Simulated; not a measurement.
**Si3Cl: before and after**

Computed with DFT PBE, scalar-relativistic, plane waves, PAW. All cells share a 420 eV cutoff and Γ-centred k meshes spaced at most 0.3 Å⁻¹ (0.19 for metals, 2π included).

The start was the Cu3Au (L1_2) type (Pm-3m, No. 221), relaxed within its symmetry. A cell of 8 atoms (2 times the primitive one) was then disturbed at random, relaxed without symmetry and relaxed once more on a fine mesh. The k mesh leaves about 4 meV/atom of noise in metals. No dispersion correction is applied, so the spacing between layers, chains or molecules is poorly fixed, and with it the volume and density.

Before:

Space group Pm-3m (No. 221). a = 4.120 Å, b = 4.120 Å, c = 4.120 Å, α = 90.00°, β = 90.00°, γ = 90.00°
```
atom site symmetry x y z
  Si    3c    4/mm.m  0.0000  0.5000  0.5000
  Cl    1a m-3m  0.0000  0.0000  0.0000
```

After:

```
Si Cl
1.0
     3.51160    0.00000    0.00000
     0.00263    4.65530    0.00000
     0.21322    1.05402   11.27082
Si Cl
6 2
Direct
  0.08686 0.55381 0.80458
  0.63051 0.51137 0.16815
  0.59330 0.40516 0.66967
  0.57750 0.59251 0.95258
  0.58958 0.93219 0.77622
  0.41322 0.99958 0.21348
  0.05288 0.96922 0.36959
  0.05615 0.03616 0.04574
```

Question: Is this a distortion of the same structure or a reconstruction, and what lowers the energy?

Answer: A reconstruction, from Pm-3m (No. 221) to P1 (No. 1). Si–Si bonds form, at 2.41 Å where the closest pair was 2.91 Å apart; Cl–Si bonds form, at 2.15 Å.

Question: What does it gain?

Answer: 567 meV/atom, with the volume going from 17.49 to 23.03 Å³/atom. Against the elements the energy goes from 0.83 to 0.27 eV/atom, so the compound stays hypothetical.

Cost: 4 runs of about 14 core-minutes in all, on Intel Xeon 6975P-C (Granite Rapids) (shared hosts).